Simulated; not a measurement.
# CrSe: equation of state

One table from this session's results is given with a row withheld; the runs are named, their logs left out.

Method: DFT PBE, scalar-relativistic.

### Starting point

The structure is cubic, space group F-43m (No. 216). The conventional cell has a = 5.808 Å, b = 5.808 Å, c = 5.808 Å, α = 90.00°, β = 90.00°, γ = 90.00°. Around Cr (site symmetry -43m) lie 4 Se at 2.51 Å. Se (site symmetry -43m) has 4 Cr at 2.51 Å as nearest neighbours.

As a file:

```cif
data_structure
_symmetry_space_group_name_H-M 'P 1'
_symmetry_Int_Tables_number 1
_cell_length_a 4.1067
_cell_length_b 4.1067
_cell_length_c 4.1067
_cell_angle_alpha 60.000
_cell_angle_beta 60.000
_cell_angle_gamma 60.000
_cell_volume 48.98
loop_
_atom_site_label
_atom_site_type_symbol
_atom_site_fract_x
_atom_site_fract_y
_atom_site_fract_z
_atom_site_occupancy
Cr1 Cr 0.00000 0.00000 0.00000 1
Se1 Se 0.25000 0.25000 0.25000 1
```

The structure (zincblende type) was typed from a prototype and relaxed by PAW; whether it is the ground state wasn't tested.

Atoms are numbered in the order of the input: Cr1, Se2.

The first run:

input.yaml

```yaml
crystal:
  lattice:
    - [0.0, 2.854674722, 2.854674722]
    - [2.854674722, 0.0, 2.854674722]
    - [2.854674722, 2.854674722, 0.0]
  atoms:
    - { symbol: Cr, position: [0.0, 0.0, 0.0], spin: 3.0 }
    - { symbol: Se, position: [0.25, 0.25, 0.25] }
magnetization:
  spin_polarized: true
kpoints:
  mp_grid: { grid: [10, 10, 10] }
scf:
  occupations: { method: fermi_dirac, width: 0.08 }
hamiltonian:
  xc: pbe
  pseudopotentials: { kind: all_electron, lapw: { basis_error: 0.00025 } }
output:
  forces: true
  stress: true
  eigenvalues: true
```

Run with:

```sh
> dft run input.yaml --threads 1 --pin off --max-ram 3072MiB --backend cpu --events-out ev --progress --plain --runs-dir out
```

Among the steps run: Volume × 0.95, LAPW; Volume × 0.95, PAW; Volume × 0.95, crystal datasets; Volume × 0.975, LAPW; Volume × 0.975, PAW; Volume × 1.025, LAPW; Volume × 1.025, PAW; Volume × 1.05, LAPW; Volume × 1.05, PAW; Volume × 1.05, crystal datasets.

One of the session's tables, all rows but one given; the rest of the session is left out.

It belongs to the step «The equation of state». 

| method | volume (Å³/atom) | moment Cr1 (μB) | moment Se2 (μB) |
| --- | --- | --- | --- |
| LAPW | 23.263 | 3.59 | -0.09 |
| LAPW | 23.875 | 3.62 | -0.10 |
| LAPW | 24.488 | 3.65 | -0.11 |
| LAPW | 25.100 | ? | ? |
| LAPW | 25.712 | 3.70 | -0.13 |
| PAW | 23.263 | 3.41 | -0.09 |
| PAW | 23.875 | 3.44 | -0.10 |
| PAW | 24.488 | 3.47 | -0.11 |
| PAW | 25.100 | 3.50 | -0.12 |
| PAW | 25.712 | 3.52 | -0.12 |
| crystal datasets | 23.263 | 3.41 | -0.09 |
| crystal datasets | 24.488 | 3.47 | -0.11 |
| crystal datasets | 25.712 | 3.52 | -0.12 |

Q: Estimate the row for LAPW, 25.100 from the others.

The run gave: moment Cr1 (μB): 3.67; moment Se2 (μB): -0.12. In the column «moment Cr1 (μB)» it lies between LAPW, 24.488 (3.65) and LAPW, 25.712 (3.70).

To keep in mind: Other magnetic orders may lie lower; this is the state that the run reached. Warnings in the runs' records: crystal datasets made.

Timing: 13 timed runs behind this (inputs of 2 atoms) took 14 s to 1.9 min of wall time each (median 61 s), on one thread of Arm Neoverse V1. The hosts were shared, so the times are rough. The program was a development build.
